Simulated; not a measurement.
Theory: DFT PBE, scalar-relativistic, plane waves, PAW. Cutoff 420 eV, Γ-centred meshes of about 0.25 Å⁻¹ or finer for metals and 0.3 Å⁻¹ for insulators (2π included), Gaussian smearing. No spin polarisation.

Structures of BeSe₃, relaxed with PBE:

A.

Space group P4/nmm:1 (No. 129). a = 3.619 Å, b = 3.619 Å, c = 17.507 Å, α = 90.00°, β = 90.00°, γ = 90.00°
| atom | site | symmetry | x | y | z |
| --- | --- | --- | --- | --- | --- |
| Be | 2a | -4m2 | 0.5000 | 0.5000 | 0.0000 |
| Se | 2c | 4mm | 0.5000 | 0.0000 | 0.9225 |
| Se | 2c | 4mm | 0.0000 | 0.5000 | 0.3438 |
| Se | 2c | 4mm | 0.5000 | 0.0000 | 0.3850 |

B.

Space group P-42_1m (No. 113). a = 5.220 Å, b = 5.220 Å, c = 7.611 Å, α = 90.00°, β = 90.00°, γ = 90.00°
```json
{"atom": "Be", "site": "2a", "symmetry": "-4..", "x": "0.0000", "y": "0.0000", "z": "0.0000"}
{"atom": "Se", "site": "4e", "symmetry": "..m", "x": "0.2637", "y": "0.7637", "z": "0.8346"}
{"atom": "Se", "site": "2c", "symmetry": "2.mm", "x": "0.5000", "y": "0.0000", "z": "0.3470"}
```

With PBE the energies per atom relative to A are: B −58 meV.

Problem. What do the differences become with r2SCAN (500 eV) at these PBE geometries?

Solution. The order stays B < A.

| cell | group | coarse PBE screen (meV/atom, to 10) | PBE, fine mesh (meV/atom) | r2SCAN at the PBE cell (meV/atom) | r2SCAN pressure (GPa) | gap PBE (eV) | gap r2SCAN (eV) |
| --- | --- | --- | --- | --- | --- | --- | --- |
| A | P4/nmm | 0 | 0 | 0 | -0.8 | 0.00 | 0.00 |
| B | P-42_1m | -60 | -58 | -117 | -1.2 | 0.69 | 0.91 |

Energies count from A, gaps are read on the mesh, and pressure is positive in compression.

Weakly bound directions are ill-defined at this level, which has no dispersion term (P4/nmm, P-42_1m), and this can change margins and order among such cells. Kohn–Sham gaps at this level usually fall short of measured ones. The zero gap of P4/nmm may come from the functional, which often closes small gaps, or the cell may be a true semimetal. With atoms moved at random, B ended within 5 meV/atom of its own energy, in a cell of lower symmetry. With atoms moved at random, A (by 14 meV/atom) fell into a lower structure.

Wall times, where recorded: r2SCAN single point (2 runs, 8 atoms), 21 to 28 s each on one thread; PBE cell relaxation (2 runs, 8 atoms), 22 to 88 s each on one thread; PBE phonon run, 3.6 min on 3 threads. They ran on Intel Xeon 6975P-C (Granite Rapids). Launch command of the longest: `dft run input.yaml --threads 3 --pin off --max-ram 7680MiB --backend cpu --events-out ev --progress --plain --runs-dir out`. This isn't a like-for-like benchmark. The hosts were shared, and the program was a development build.
